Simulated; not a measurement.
This guess for ReRh2S6 is about to be relaxed.

```
Re Rh S
1.0
     0.00000    4.40030    4.40030
     4.40030    0.00000    4.40030
     4.40030    4.40030    0.00000
Re Rh S
1 2 6
Direct
  0.00000 0.00000 0.00000
  0.25000 0.25000 0.25000
  0.75000 0.75000 0.75000
  0.76000 0.24000 0.24000
  0.24000 0.76000 0.24000
  0.24000 0.76000 0.76000
  0.76000 0.24000 0.76000
  0.24000 0.24000 0.76000
  0.76000 0.76000 0.24000
```

The calculation used DFT PBE, scalar-relativistic, plane waves, PAW. Cutoff 420 eV, Gaussian smearing, Γ-centred meshes. Cell and atoms relax first on a coarse mesh and then on a finer one. In between, the cell is made exact in the group found at 0.06 Å. In metals the finer mesh still leaves noise of several meV/atom or more. The steps can't lower the symmetry of their start. Collinear spin, starting moments Re 1.0; Rh 1.0 (×2) μB.

A guess keeps its type if space group and coordination stay and the shape of the cell changes little (axis ratios within about 15 %, angles within 6°); the volume may change.

Problem. Does it keep its structure type, or change into something else?

Solution. It keeps its type. The symmetry stays Fm-3m (No. 225). The volume per atom shrinks by 8.0 %, from 18.9 to 17.4 Å³. The shortest distance goes from 2.11 Å (Re–S) to 2.30 Å (Re–S). Counting neighbours within 15 % of an atom's shortest distance, the start has Re 6, Rh 12, S 1 and the end Re 6, Rh 12, S 1.

The last run used collinear spin, an 8×8×8 mesh for its 9-atom cell and Gaussian smearing of 0.10 eV. Spin–orbit coupling, which can matter for Re, is left out. Symmetry constrained the relaxation, so the result can be a saddle point.

Wall time of the runs with 9 atoms in the input, where recorded: PBE single point, 12 s; PBE cell relaxation (2 runs), 35 s to 1.9 min each. They ran on one thread of AMD EPYC 7B13 (Zen 3). Launch command: `dft run input.yaml --threads 1 --pin off --max-ram 2560MiB --backend cpu --events-out ev --progress --plain --runs-dir out`. The times give a sense of scale, and aren't a controlled comparison. The hosts were shared, and the program was a development build.
